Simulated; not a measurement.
## A decomposition energy, worked out: Mg3Cd2O5

Computed with DFT PBE, scalar-relativistic, plane waves, PAW. All cells share a 420 eV cutoff and Γ-centred k meshes spaced at most about 0.3 Å⁻¹ (about 0.25 or finer for metals, 2π included). No spin polarisation.

Formation energies are uncorrected and refer to the elements' standard structures at the same level (O₂ as a molecule).

All energies are static (0 K, no zero-point motion).

A trial structure of Mg3Cd2O5 (reached from: Mg and Cd ordered on rock salt sites; relaxed: space group I4/mmm (No. 139), a = 3.189 Å, c = 22.535 Å) has a formation energy of -1.933 eV/atom. At its composition the lowest mixture among the elements and 14 reference phases computed alike (others may be missing) consists of these:

```tsv
phase	source	ΔE_f (eV/atom)
CdO (Fm-3m)	textbook type	-1.010
MgO (Fm-3m)	Materials Project	-2.685
```

**Question.** Write the balanced decomposition and find its energy per atom, per formula unit and per mole of formula units.

**Answer.** Balancing Mg, Cd and O gives Mg3Cd2O5 → 2 CdO + 3 MgO. The left side holds 10 atoms, and the products take 4/10 (CdO) and 6/10 (MgO) of them. The mixture therefore lies at 4/10 × (-1.010) + 6/10 × (-2.685) = -2.015 eV/atom. The reaction energy is -2.015 − (-1.933) = -0.082 eV/atom. Times 10 atoms that is -0.820 eV per Mg3Cd2O5, and times 96.485 it is -79 kJ per mole of Mg3Cd2O5. Decomposition is downhill, so the trial structure is unstable against this mixture.
